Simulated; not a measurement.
Level of theory: DFT PBE, scalar-relativistic, plane waves, PAW. All cells share a 420 eV cutoff and Γ-centred k meshes spaced about 0.3 Å⁻¹ or finer (0.25 for metals, 2π included). No spin polarisation.

Relaxed structures of ZnGe2N2, with energies over the first row. Coordination counts N atoms around Ge and Zn (those within 1.25 times the shortest such distance or 1.15 times the sum of covalent radii).

```tsv
#	form	sites	V (Å³/atom)	coordination	ΔE (meV/atom)
1	P-3m1	Zn 1a; Ge 2d; N 2c	13.6	Zn 2, Ge 3	0
2	Ibam	Zn 4a; Ge 8j; N 8j	14.1	Zn 4, Ge 2	22
3	R-3m	Zn 3a; Ge 6c; N 6c	15.3	Zn 6, Ge 3	100
```

A further structure, relaxed alike:

```
Zn Ge N
1.0
     6.37627   -2.99554    0.00000
     6.37627    2.99554    0.00000
     0.00000    0.00000    5.24798
Zn Ge N
2 4 4
Cartesian
  6.3763 2.1635 1.5384
  6.3763 -2.1635 4.1624
  2.4653 -0.8646 1.6298
  10.2873 -0.8646 1.6298
  10.2873 0.8646 4.2538
  2.4653 0.8646 4.2538
  3.0942 -0.6891 3.3843
  9.6584 -0.6891 3.3843
  9.6584 0.6891 0.7603
  3.0942 0.6891 0.7603
```

Task: Where does it fall in the ranking, and at what energy?

Result: It is the lowest, 30 meV/atom below row 1, with space group Cmc2_1 (No. 36) and 20.0 Å³/atom. The shortest distance is 1.87 Å (Ge–N) in this cell and 1.98 Å (Zn–N) in row 1. Zn has 2 Ge at 2.47 Å; Ge is surrounded by 3 N at 1.87–1.89 Å and 1 Zn at 2.47 Å; N has 3 Ge at 1.87–1.89 Å.

Even the lowest cell shown lies +0.20 eV/atom against the elements' standard structures at this level. For metals, differences of a few meV/atom aren't resolved. Weakly bound directions are ill-defined at this level, which has no dispersion term (R-3m), and this can change margins and order among such cells. With atoms moved at random, the further cell came back. Row 1, row 2 and row 3 had no clear such test and can be saddle points. Some structure types and database cells were kept out of the candidates from the start, so a known form may be missing.

Wall times, where recorded: PBE cell relaxation (4 runs, 5 to 10 atoms), 81 s to 10 min each on one thread; PBE phonon run, 10 min on 3 threads. They ran on Intel Xeon at 2.7 GHz. Launch command of the longest: `dft run input.yaml --threads 3 --pin off --max-ram 7680MiB --backend cpu --events-out ev --progress --plain --runs-dir out`. Each time covers all that its run computed. The hosts were shared with other jobs. The program was a development build.
